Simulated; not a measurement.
# Relaxing Zr₃O

The calculation used an electronic-structure code, DFT r2SCAN, scalar-relativistic, plane waves, PAW. Cutoff 500 eV, Γ-centred k mesh, Gaussian smearing, no spin polarisation in the final step.

The start puts Zr₃O on the anti-BiF3 (D0_3) structure type (Fm-3m, No. 225), with O in place of Bi, Zr in place of F, at a guessed volume.

```xyz
4
Lattice="0.0000 3.3758 3.3758 3.3758 0.0000 3.3758 3.3758 3.3758 0.0000" Properties=species:S:1:pos:R:3 pbc="T T T"
Zr    3.3758    3.3758    3.3758
Zr    1.6879    1.6879    1.6879
Zr    5.0638    5.0638    5.0638
O     0.0000    0.0000    0.0000
```

Cell and atoms relax at zero pressure; the relaxation can't lower the symmetry of the start. After a coarse first stage the cell is made exact in the group found at 0.06 Å.

The zero of energy is the elements' standard structures at the same level (O₂ as a molecule); no fitted shifts are applied.

Q: What does it relax into?

A: It keeps Fm-3m (No. 225). The result still has the anti-BiF3 (D0_3) structure. Conventional cell: a = 6.627 Å. Zr on Wyckoff site b (1 atom of the primitive cell) is coordinated by 8 Zr at 2.87 Å and 6 O at 3.31 Å; around Zr on Wyckoff site c (2 atoms of the primitive cell) lie 4 O at 2.87 Å, 4 Zr at 2.87 Å and 6 Zr at 3.31 Å; O is coordinated by 8 Zr at 2.87 Å and 6 Zr at 3.31 Å.

```xyz
4
Lattice="0.0000 3.3133 3.3133 3.3133 0.0000 3.3133 3.3133 3.3133 0.0000" Properties=species:S:1:pos:R:3 pbc="T T T"
Zr    3.3133    3.3133    3.3133
Zr    1.6567    1.6567    1.6567
Zr    4.9700    4.9700    4.9700
O     0.0000    0.0000    0.0000
```

Q: What are its volume, energy, density and gap?

A: The volume per atom is 18.19 Å³. The density is 6.61 g/cm³, the energy over the elements is 0.40 eV/atom and the gap on the 12×12×12 mesh is 0 eV (a metal).

The final run used a 12×12×12 mesh on its 4-atom cell and 0.10 eV smearing. For metals, differences of a few meV/atom aren't resolved. Symmetry constrained the relaxation, so the result can be a saddle point. The steps took of the order of 110 core-seconds in all.